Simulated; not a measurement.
# Two self-consistent states of NiPtF6

Aim: solve NiPtF6 (a cell strained and shaken away from equilibrium) from each of its saved states, at one geometry and mesh, and see which is lowest and how they differ.

Program: an electronic-structure code. Level of theory: DFT, PBE, with U = 6.44 eV and J = 0.44 eV on Ni d, plane waves, PAW. These are calculated values, not measurements.

### Step 1. Geometry

Cell: a = 4.845 Å, b = 4.868 Å, c = 5.364 Å, α = 60.74°, β = 117.25°, γ = 123.92°. Nearest neighbours (Å): Ni1: 6 F at 1.78 to 2.03; F2: 1 Ni at 1.81, 1 Pt at 1.97; F3: 1 Pt at 1.88, 1 Ni at 1.92; F4: 1 Pt at 1.94, 1 Ni at 2.03; F5: 1 Pt at 1.59, 1 Ni at 1.98; F6: 1 Pt at 1.83, 1 Ni at 2.03; F7: 1 Ni at 1.78, 1 Pt at 1.96; Pt8: 6 F at 1.59 to 1.97.

Coordinates:

```
CELL_PARAMETERS angstrom
4.84227 -0.17296 0.03624
-2.57092 4.13294 0.05391
-2.43755 1.51222 4.53257
ATOMIC_POSITIONS crystal
Ni 0.50194 0.49189 0.48982
F 0.22149 0.12022 0.72223
F 0.87046 0.35746 0.74765
F 0.59649 0.75140 0.74325
F 0.80903 0.90352 0.23954
F 0.09920 0.61782 0.25348
F 0.39788 0.23374 0.28482
Pt 0.99496 0.98991 0.01324
```

The states: A, Ni1 up (collinear spin); B, no atom with a moment over 0.3 μB (no spin polarisation). Each run reads its own saved solution as saved_state.

### Step 2. State A: the run

File input.yaml:

```yaml
crystal:
  lattice:
    - [4.842274, -0.17296, 0.03624]
    - [-2.570925, 4.132938, 0.053905]
    - [-2.437546, 1.512225, 4.532566]
  atoms:
    - { symbol: Ni, position: [0.501943, 0.491894, 0.489821] }
    - { symbol: F, position: [0.221489, 0.120225, 0.722226] }
    - { symbol: F, position: [0.870459, 0.357459, 0.747652] }
    - { symbol: F, position: [0.596492, 0.751402, 0.743252] }
    - { symbol: F, position: [0.809031, 0.903522, 0.239539] }
    - { symbol: F, position: [0.099202, 0.617818, 0.253482] }
    - { symbol: F, position: [0.397877, 0.233742, 0.284817] }
    - { symbol: Pt, position: [0.994963, 0.989915, 0.013245] }
kpoints:
  mp_grid: { grid: [5, 5, 4], shift: [0.0, 0.0, 0.5] }
magnetization:
  spin_polarized: true
scf:
  occupations: { method: gaussian, width: 0.0368 }
  lower_state_search: "off"
  max_iter: 200
hamiltonian:
  pseudopotentials: { kind: paw }
  xc: pbe
  hubbard:
    projectors: all-electron-ortho-atomic
    sites: [{ species: Ni, l: d, u: 6.44, j: 0.44 }]
basis:
  ecutwfc: 420
  fft_grid_basis: typed
output:
  forces: true
  stress: true
  eigenvalues: true
  populations: true
  elf: true
  write_potential: true
  volumetric_format: npy
  dos:
    e_range: [-12, 8]
    de: 0.05
    projected: { site_lists: { F: [F], Ni: [Ni], Pt: [Pt] } }
  write_density: true
checkpoint:
  read: saved_state
```

Launch:

```console
$ dft run input.yaml --threads 1 --pin off --max-ram 2560MiB --backend cpu --events-out ev --progress --plain --runs-dir out
```

### Step 4. State B: the run

input.yaml: that of step 2 with these lines changed.

```diff
@@ -17,3 +17,3 @@
 magnetization:
-  spin_polarized: true
+  spin_polarized: false
 scf:
@@ -43,3 +43,2 @@
     projected: { site_lists: { F: [F], Ni: [Ni], Pt: [Pt] } }
-  write_density: true
 checkpoint:
```

(Steps that only read results are left out.)

**Question.** What will these runs give? Wanted: for each run, free energy; largest site moment; size of the net moment; gap; pressure; largest force.

As calculated:

```
state  free energy (meV/atom)  largest site moment (μB)  size of the net moment (μB/cell)  gap (eV)  pressure (GPa)  largest force (eV/Å)  SCF cycles
    A                     0.0                      1.66                              2.00      2.01            42.7                 20.15           9
    B                   327.0                         –                                 –      0.83            40.9                 20.24          10
```

State A lies lowest, 327.0 meV per atom under state B. The atoms are far from rest (forces to 20.2 eV/Å), so order and character hold for this geometry alone. At the same volume their pressures differ by 1.8 GPa, the state with the larger moments having the higher pressure, so it wants the larger volume. Not all runs allow spin: where it is off, the gap in energy is mostly the cost of forbidding moments, not two ends of one search.

Caveats: atoms or cell far from equilibrium; gaps of Fe, Co and Ni magnets can come out low on these datasets.

Timing: of two timed runs behind this (inputs of 8 atoms), the shorter took 39 s of wall time and the longer 71 s, on one thread of Arm Neoverse V2. The hosts were shared, and the program was a development build.
